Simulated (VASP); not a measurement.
**VASP 6.6.1 run: TlBr**

INCAR

```
ISMEAR = 0
NELM = 120
IBRION = 2
LWAVE = .FALSE.
SIGMA = 0.1
NSW = 40
EDIFF = 1E-7
EDIFFG = -5E-3
NBANDS = 14
ISIF = 3
GGA = CA
LCHARG = .FALSE.
PREC = Accurate
LREAL = .FALSE.
LASPH = .TRUE.
ISYM = 3
ENCUT = 600
```

KPOINTS

```
KPOINTS created by Atomic Simulation Environment
0
Gamma
6 6 6
0 0 0
```

POSCAR

```
Tl Br
 1.0000000000000000
     0.0000000000000000    3.3857452273125208    3.3857452273125208
     3.3857452273125208    0.0000000000000000    3.3857452273125208
     3.3857452273125208    3.3857452273125208    0.0000000000000000
 Tl  Br
   1   1
Cartesian
  0.0000000000000000 -0.0000000000000000 -0.0000000000000000
  3.3857452273125208  3.3857452273125208  3.3857452273125208
```

The recommended LDA PAW datasets give the neutral cell 20 valence electrons.

Command

```
mpirun -np 1 vasp_std
```

Problem. How does this run end, and what does it give?

Solution. VASP stopped with an error.

OSZICAR

```
N       E                     dE             d eps       ncg     rms          rms(c)
DAV:   1     0.108237283842E+03    0.10824E+03   -0.10272E+04   448   0.135E+03
DAV:   2    -0.160596856662E+01   -0.10984E+03   -0.10567E+03   600   0.258E+02
DAV:   3    -0.660842905441E+01   -0.50025E+01   -0.49950E+01   454   0.487E+01
DAV:   4    -0.664831302383E+01   -0.39884E-01   -0.39883E-01   532   0.526E+00
DAV:   5    -0.664868508691E+01   -0.37206E-03   -0.37206E-03   478   0.508E-01
```

Standard output (part)

```
POSCAR found type information on POSCAR TlBr
 POSCAR found :  2 types and       2 ions
 LDA part: xc-table for (Slater(with rela. corr.)+CA(PZ))
 , standard interpolation
 POSCAR, INCAR and KPOINTS ok, starting setup
 WAVECAR not read
 entering main loop
|                     _     ____    _    _    _____     _                     |
|                    | |   | |_) | | |  | | | |  __    | |                    |
|                    |_|   |  _ <  | |  | | | | |_ |   |_|                    |
|                     _    | |_) | | |__| | | |__| |    _                     |
|     internal error in CHECK_FULL_KPOINTS: KPOINTS_FULL not properly         |
|     initialised                                                             |
|     If you are not a developer, you should not encounter this problem.      |
|     Please submit a bug report.                                             |
```

The VASP run behind this (2 atoms in its input) lasted 9.4 s of wall time on one MPI rank of Intel Xeon Platinum 8488C. The host was shared with other jobs, which can slow a run.
